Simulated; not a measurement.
## Redistribution: C2H2 + C3H8S2 → C2H2S + C3H8S

Species: C2H2 (acetylene) `C#C`, singlet; C3H8S2 (1,3-propanedithiol) `SCCCS`, singlet; C2H2S (ethynethiol) `C#CS`, singlet; C3H8S (1-propanethiol) `CCCS`, singlet. The partners trade H for SH; both sit on C, so the bond types are kept.

Shapes, held fixed at every level: PBE0-D4/def2-TZVP. Flexible molecules stand in one conformer, not always the lowest. Programs: an electronic-structure code. Electronic energies: no zero-point or thermal term.

```json
{"level": "HF/def2-TZVPP", "kind": "Hartree–Fock", "ΔE (kJ/mol)": "-7.7", "less CCSD(T)/CBS estimate": "-2.7", "core time (sum over the molecules)": "–"}
{"level": "r2SCAN-D4/def2-TZVPP", "kind": "meta-GGA", "ΔE (kJ/mol)": "-18.5", "less CCSD(T)/CBS estimate": "-13.5", "core time (sum over the molecules)": "48 s"}
{"level": "B3LYP-D4/def2-TZVPP", "kind": "global hybrid", "ΔE (kJ/mol)": "-15.2", "less CCSD(T)/CBS estimate": "-10.2", "core time (sum over the molecules)": "46 s"}
{"level": "wB97M-V/def2-TZVPP", "kind": "range-separated hybrid", "ΔE (kJ/mol)": "-8.4", "less CCSD(T)/CBS estimate": "-3.4", "core time (sum over the molecules)": "1.8 min"}
{"level": "MP2/def2-TZVPP", "kind": "perturbation theory", "ΔE (kJ/mol)": "-9.6", "less CCSD(T)/CBS estimate": "-4.6", "core time (sum over the molecules)": "–"}
{"level": "CCSD(T)/def2-TZVPP", "kind": "coupled cluster or CI", "ΔE (kJ/mol)": "-7.0", "less CCSD(T)/CBS estimate": "-2.0", "core time (sum over the molecules)": "16 min"}
{"level": "CCSD(T)/CBS estimate", "kind": "coupled cluster or CI", "ΔE (kJ/mol)": "-5.0", "less CCSD(T)/CBS estimate": "0.0", "core time (sum over the molecules)": "24 min"}
```

The highest level, CCSD(T)/CBS estimate, gives ΔE = -5.0 kJ/mol; the levels span -18.5 to -5.0. The column of differences is taken from that level and isn't an error. No measured value is set beside it here. The CBS estimate extrapolates MP2 from def2-TZVPP and def2-QZVPP and adds CCSD(T) − MP2 in the triple-zeta set, cores frozen. Core time is wall time times threads, on shared x86 and Arm servers, and rough.

Cost: 20 of the runs behind this (inputs of 4 to 13 atoms) took 0.45 s to 2 min of wall time each (median 4.8 s), on 1 to 4 threads of various Arm Neoverse and Intel Xeon processors (where recorded). Among them: B3LYP-D4/def2-TZVPP single point (4 runs), 0.45 to 3.7 s each on 2 to 4 threads; r2SCAN-D4/def2-TZVPP single point (4 runs), 0.65 to 3.6 s each on 2 to 4 threads; CCSD(T)/def2-TZVPP single point (4 runs), 1.1 to 72 s each on 2 to 4 threads; PBE0-D4/def2-TZVP vibrational analysis (3 runs), 6 s to 2 min each on 2 to 4 threads. The times give a sense of scale, and aren't a controlled comparison. Some hosts were shared, and the program was a development build.
